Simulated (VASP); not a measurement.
# NbC (Fm-3m) in VASP: further runs

Runs on NbC. Level: PBE. Tasks: relaxation of cell and atoms, electrostatic potential.

Everything below comes from runs of VASP 6.6.1. Logs are shortened: lines on timing, memory, paths and dates and some standing lists are left out, and cuts for length are marked.

## Step 1: Starting point

Symmetry: Fm-3m, No. 225, cubic system. The conventional cell has a = 4.460 Å, b = 4.460 Å, c = 4.460 Å, α = 90.00°, β = 90.00°, γ = 90.00°. Nb (site symmetry m-3m) is surrounded by 6 C at 2.23 Å. C (site symmetry m-3m) has 6 Nb at 2.23 Å as nearest neighbours.

The cell was built by a generator and needn't be a form met in nature.

## Step 2: Relaxation of cell and atoms, PBE

Contents of INCAR:

```
PREC = Accurate
ENCUT = 700
EDIFF = 1E-6
ISMEAR = 1
SIGMA = 0.1
LREAL = False
LASPH = True
NELM = 120
ALGO = Normal
ISIF = 3
LWAVE = False
LCHARG = False
GGA = PE
IBRION = 2
NSW = 60
EDIFFG = -0.005
```

Contents of KPOINTS:

```
regular mesh
0
Gamma
  16 16 16
```

Contents of POSCAR:

```
NbC
1.0
    0.0000000000      2.2300000000      2.2300000000
    2.2300000000      0.0000000000      2.2300000000
    2.2300000000      2.2300000000      0.0000000000
Nb C
1 1
Direct
    0.0000000000      0.0000000000      0.0000000000
    0.5000000000      0.5000000000      0.5000000000
```

Potentials or basis: VASP PAW PBE potentials, release 64 (Nb_sv, C).

Started as:

```sh
$ cat potpaw_PBE.64/Nb_sv/POTCAR potpaw_PBE.64/C/POTCAR > POTCAR
$ mpirun -np 1 vasp_std > vasp.out
```

OUTCAR:

```text
PREC = Accurate
   ENCUT = 700
   EDIFF = 1E-6
   ISMEAR = 1
   LREAL = False
   LASPH = True
   NELM = 120
   ISIF = 3
   GGA = PE
   IBRION = 2
   NSW = 60
   EDIFFG = -0.005

 ion  position               nearest neighbor table
   1  0.000  0.000  0.000-   2 2.23   2 2.23   2 2.23   2 2.23   2 2.23   2 2.23
   2  0.500  0.500  0.500-   1 2.23   1 2.23   1 2.23   1 2.23   1 2.23   1 2.23

  LATTYP: Found a face centered cubic cell.
 ALAT       =     4.4600000000

  Lattice vectors:

 A1 = (   0.0000000000,   2.2300000000,   2.2300000000)
 A2 = (   2.2300000000,   0.0000000000,   2.2300000000)
 A3 = (   2.2300000000,   2.2300000000,   0.0000000000)

Analysis of symmetry for initial positions (statically):
=====================================================================
 Subroutine PRICEL returns:
 Original cell was already a primitive cell.

 Routine SETGRP: Setting up the symmetry group for a
 face centered cubic supercell.

 Subroutine GETGRP returns: Found 48 space group operations
 (whereof 48 operations were pure point group operations)
 out of a pool of 48 trial point group operations.

The static configuration has the point symmetry O_h .

Analysis of symmetry for dynamics (positions and initial velocities):
=====================================================================
 Subroutine PRICEL returns:
 Original cell was already a primitive cell.

 Routine SETGRP: Setting up the symmetry group for a
 face centered cubic supercell.

 Subroutine GETGRP returns: Found 48 space group operations
 (whereof 48 operations were pure point group operations)
 out of a pool of 48 trial point group operations.

The dynamic configuration has the point symmetry O_h .

 Subroutine INISYM returns: Found 48 space group operations
 (whereof 48 operations are pure point group operations),
 and found     1 'primitive' translations

----------------------------------------------------------------------------------------

                                     Primitive cell

  volume of cell :      22.1791

  direct lattice vectors                    reciprocal lattice vectors
     0.000000000  2.230000000  2.230000000    -0.224215247  0.224215247  0.224215247
     2.230000000  0.000000000  2.230000000     0.224215247 -0.224215247  0.224215247
     2.230000000  2.230000000  0.000000000     0.224215247  0.224215247 -0.224215247

  length of vectors
     3.153696244  3.153696244  3.153696244     0.388352199  0.388352199  0.388352199

  position of ions in fractional coordinates (direct lattice)
     0.000000000  0.000000000  0.000000000
     0.500000000  0.500000000  0.500000000

  ion indices of the primitive-cell ions
   primitive index   ion index
                 1           1
                 2           2

----------------------------------------------------------------------------------------

 KPOINTS: regular mesh

Automatic generation of k-mesh.
 Grid dimensions read from file:
 generate k-points for:   16   16   16

 Generating k-lattice:

  Cartesian coordinates                     Fractional coordinates (reciprocal lattice)
    -0.014013453  0.014013453  0.014013453     0.062500000  0.000000000  0.000000000
     0.014013453 -0.014013453  0.014013453     0.000000000  0.062500000  0.000000000
     0.014013453  0.014013453 -0.014013453     0.000000000  0.000000000  0.062500000

  Length of vectors
     0.024272012  0.024272012  0.024272012

  Shift w.r.t. Gamma in fractional coordinates (k-lattice)
     0.000000000  0.000000000  0.000000000

 Subroutine IBZKPT returns following result:
 ===========================================

 Found    145 irreducible k-points:

 Following reciprocal coordinates:
            Coordinates               Weight
  0.000000  0.000000  0.000000      1.000000
  0.062500  0.000000  0.000000      8.000000
  0.125000  0.000000  0.000000      8.000000
  0.187500  0.000000  0.000000      8.000000
  0.250000  0.000000  0.000000      8.000000
  0.312500  0.000000  0.000000      8.000000
[... 16 lines left out ...]
 -0.125000  0.062500  0.000000     24.000000
 -0.062500  0.062500  0.000000     12.000000
 [... further k-points ...]
   k-points           NKPTS =    145   k-points in BZ     NKDIM =    145   number of bands    NBANDS=     12
   number of dos      NEDOS =    301   number of ions     NIONS =      2
   total plane-waves  NPLWV =  21952
   dimension x,y,z NGX =    28 NGY =   28 NGZ =   28
   dimension x,y,z NGXF=    56 NGYF=   56 NGZF=   56
   ions per type =               1   1
   NGX,Y,Z   is equivalent  to a cutoff of  14.76, 14.76, 14.76 a.u.
   NGXF,Y,Z  is equivalent  to a cutoff of  29.52, 29.52, 29.52 a.u.
 SYSTEM =  unknown system
   PREC   = accura    normal or accurate (medium, high low for compatibility)
   ISTART =      0    job   : 0-new  1-cont  2-samecut
   ICHARG =      2    charge: 1-file 2-atom 10-const
   ISPIN  =      1    spin polarized calculation?
   LNONCOLLINEAR =      F non collinear calculations
   LSORBIT =      F    spin-orbit coupling
   LASPH  =      T    aspherical Exc in radial PAW
   ENCUT  =  700.0 eV  51.45 Ry    7.17 a.u.   6.80  6.80  6.80*2*pi/ulx,y,z
   NELM   =    120;   NELMIN=  2; NELMDL= -5     # of ELM steps
   EDIFF  = 0.1E-05   stopping-criterion for ELM
   LREAL  =      F    real-space projection
   EDIFFG = -.5E-02   stopping-criterion for IOM
   NSW    =     60    number of steps for IOM
   IBRION =      2    ionic relax: 0-MD 1-quasi-New 2-CG
   NFREE  =      1    steps in history (QN), initial steepest desc. (CG)
   ISIF   =      3    stress and relaxation
   ISYM   =      2    0-nonsym 1-usesym 2-fastsym
   POTIM  = 0.5000    time-step for ionic-motion
   TEBEG  =    0.0;   TEEND  =   0.0 temperature during run
   PSTRESS=    0.0 pullay stress
   NELECT =      17.0000    total number of electrons
   NUPDOWN=      -1.0000    fix difference up-down
   EMIN   =  10.00;   EMAX   =-10.00  energy-range for DOS
   EFERMI =   0.00;   METHOD = LEGACY
   ISMEAR =     1;   SIGMA  =   0.10  broadening in eV -4-tet -1-fermi 0-gaus
   EFERMI_NEDOS =   21; number of points for ismear=-14 and -15
   IALGO  =     38    algorithm
   IMIX   =      4    mixing-type and parameters
     AMIX     =   0.40;   BMIX     =  1.00
     AMIX_MAG =   1.60;   BMIX_MAG =  1.00
  volume/ion in A,a.u.               =      11.09        74.84
  Fermi-wavevector in a.u.,A,eV,Ry     =   1.498222  2.831230 30.540593  2.244670
  Thomas-Fermi vector in A             =   2.610009
   LORBIT       =      0    0 simple, 1 ext, 2 COOP (PROOUT), +10 PAW based schemes
   GGA     = PE    functional components
   LHFCALC =     F    Hartree Fock is set to
   AEXX    =    0.0000 exact exchange contribution
   IVDW    =     0    specifies the selected vdW correction
   LEPSILON=     F    determine dielectric tensor
   LRPA    =     F    only Hartree local field effects (RPA)
 conjugate gradient relaxation of ions
 non-spin polarized calculation
 Methfessel and Paxton  Order N= 1 SIGMA  =   0.10
  energy-cutoff  :      700.00
  volume of cell :       22.18
 maximum number of plane-waves:       950
   NGX = 13   NGY = 13   NGZ = 13

--------------------------------------- Ionic step        1  -------------------------------------------

 number of electron      17.0000001 magnetization

 Free energy of the ion-electron system (eV)
  ---------------------------------------------------
  ext. energy  EPLUGINS =         0.00000000
  ---------------------------------------------------
  free energy    TOTEN  =       -20.54357824 eV

  energy without entropy =      -20.54361761  energy(sigma->0) =      -20.54359136

------------------------ aborting loop because EDIFF is reached ----------------------------------------

  FORCE on cell =-STRESS in cart. coord.  units (eV):
  Direction    XX          YY          ZZ          XY          YZ          ZX
  --------------------------------------------------------------------------------------
  -------------------------------------------------------------------------------------
  Total        0.6225974      0.6225974      0.6225974      0.0000000     -0.0000000      0.0000000
  in kB       44.9752221     44.9752221     44.9752221      0.0000000     -0.0000000      0.0000000
  external PRESSURE =      44.9752221 kB  Pullay stress =       0.0000000 kB
[... 57 lines left out ...]
  energy  without entropy=      -20.5295596663  energy(sigma->0) =      -20.52956098

--------------------------------------- Ionic step        3  -------------------------------------------

 number of electron      17.0000001 magnetization

 Free energy of the ion-electron system (eV)
  ---------------------------------------------------
  ext. energy  EPLUGINS =         0.00000000
  ---------------------------------------------------
  free energy    TOTEN  =       -20.54819730 eV

  energy without entropy =      -20.54821896  energy(sigma->0) =      -20.54820452

 E-fermi :  12.4221     XC(G=0): -13.0427

 val. band max:       12.3973047643   @ k =  -0.1875   0.1875   0.0000
 cond. band min:      12.4572045305   @ k =  -0.3750   0.4375   0.1250
 fundamental gap:      0.0598997662
 Fermi energy:        12.4220601189

 k-point     1 :       0.0000    0.0000    0.0000
  band No.  band energies     occupation
      1     -43.3286      2.00000
      2     -19.0401      2.00000
      3     -19.0401      2.00000
      4     -19.0401      2.00000
      5      -0.9530      2.00000
      6      11.1587      2.00000
      7      11.1587      2.00000
      8      11.1587      2.00000
      9      12.2384      2.02610
     10      12.2384      2.02610
     11      12.2384      2.02610
     12      12.7978     -0.00000
[... 331 lines left out ...]
 k-point    24 :      -0.0625    0.0625    0.0000
  band No.  band energies     occupation
      1     -43.3185      2.00000
      2     -19.1186      2.00000
      3     -19.0618      2.00000
      4     -19.0421      2.00000
      5      -0.6957      2.00000
      6      10.2684      2.00000
      7      10.4076      2.00000
      8      10.5042      2.00000
      9      11.3048      2.00000
     10      12.1283      2.00026
     11      12.8910     -0.00000
     12      13.8766     -0.00000

 [... further k-points ...]
[... 5 lines left out ...]
  --------------------------------------------------------------------------------------
  -------------------------------------------------------------------------------------
  Total       -0.0010420     -0.0010420     -0.0010420     -0.0000000     -0.0000000      0.0000000
  in kB       -0.0741645     -0.0741645     -0.0741645     -0.0000000     -0.0000000      0.0000000
  external PRESSURE =      -0.0741645 kB  Pullay stress =       0.0000000 kB
[... 17 lines left out ...]
  FREE ENERGIE OF THE ION-ELECTRON SYSTEM (eV)
  ---------------------------------------------------
  free  energy   TOTEN  =       -20.5481973046 eV

  energy  without entropy=      -20.5482189570  energy(sigma->0) =      -20.54820452

 reached required accuracy - stopping structural energy minimisation
```

Wall time 2.1 min (1 thread of Intel Xeon Platinum 8259CL at 2.50GHz (Skylake/Cascade Lake), shared host); peak memory 0.22 GiB.

What came out:

| Item | Value |
| --- | --- |
| Free energy | -20.5482 eV |
| Relaxed volume | 11.26 Å³/atom |
| Relaxed cell | a = 3.169 Å, b = 3.169 Å, c = 3.169 Å, α = 60.00°, β = 60.00°, γ = 60.00° |
| Space group after relaxing (to 0.05 Å) | Fm-3m (No. 225) |
| Energy gained by relaxing | 2.3 meV/atom |
| Ionic steps | 3 |
| Pressure after relaxing | 0.0 GPa |
| Band gap on the k mesh | none (metal or under the smearing width) |

The path:
```csv
step,energy change (eV),largest force (eV/Å),pressure (GPa),volume (Å³)
1,0.0000,0.0000,4.50,22.18
2,0.0140,0.0000,-8.48,23.19
3,-0.0046,0.0000,-0.01,22.51
```

Final structure:
```
CELL_PARAMETERS angstrom
0.00000 2.24106 2.24106
2.24106 0.00000 2.24106
2.24106 2.24106 0.00000
ATOMIC_POSITIONS crystal
Nb 0.00000 0.00000 0.00000
C 0.50000 0.50000 0.50000
```

## Step 3: Electrostatic potential, PBE

This run uses another cell than the first one, of 11.26 Å³/atom, 1.015 times its volume.

Contents of INCAR:

```
SYSTEM = NbC
  PREC = Accurate
  ENCUT = 700
  EDIFF = 1E-6
  ISMEAR = 1
  SIGMA = 0.1
  LREAL = .False.
  LASPH = .True.
  NELM = 80
  ALGO = Normal
  ISIF = 2
  LWAVE = .False.
  LCHARG = .True.
  GGA = PE
  LVHAR = .True.
```

Contents of KPOINTS:

```
Automatic mesh
0
Gamma
  16 16 16
  0 0 0
```

Contents of POSCAR:

```
NbC                                     
1.0
    0.0000000000      2.2410620574      2.2410620574
    2.2410620574     -0.0000000000      2.2410620574
    2.2410620574      2.2410620574      0.0000000000
  Nb              C             
     1     1
Direct
     0.0000000000000000    0.0000000000000000    0.0000000000000000
     0.5000000000000000    0.5000000000000000    0.5000000000000000
```

Potentials or basis: VASP PAW PBE potentials, release 64 (Nb_sv, C).

Started as:

```sh
$ cat potpaw_PBE.64/Nb_sv/POTCAR potpaw_PBE.64/C/POTCAR > POTCAR
$ mpirun -np 1 vasp_std > vasp.out
```

Run time: 57 s. Hardware: 1 thread of Intel Xeon Platinum 8259CL at 2.50GHz (Skylake/Cascade Lake), shared host; peak memory 0.21 GiB.

It converged, with:

```yaml
Free_energy: -20.5486 eV
Pressure: -0.1 GPa
Band_gap_on_the_k_mesh: none (metal or under the smearing width)
```

Levels at points of the mesh, in eV from the Fermi level:
```
           k point  band 7  band 8  band 9  band 10  band 11  band 12
(0.00, 0.00, 0.00)   -1.26   -1.26   -0.18    -0.18    -0.18     0.38
(0.50, 0.00, 0.00)   -5.04   -5.04    2.14     2.14     3.55     5.79
(0.50, 0.50, 0.00)   -3.82   -1.28   -1.28     1.99     3.22     3.22
```
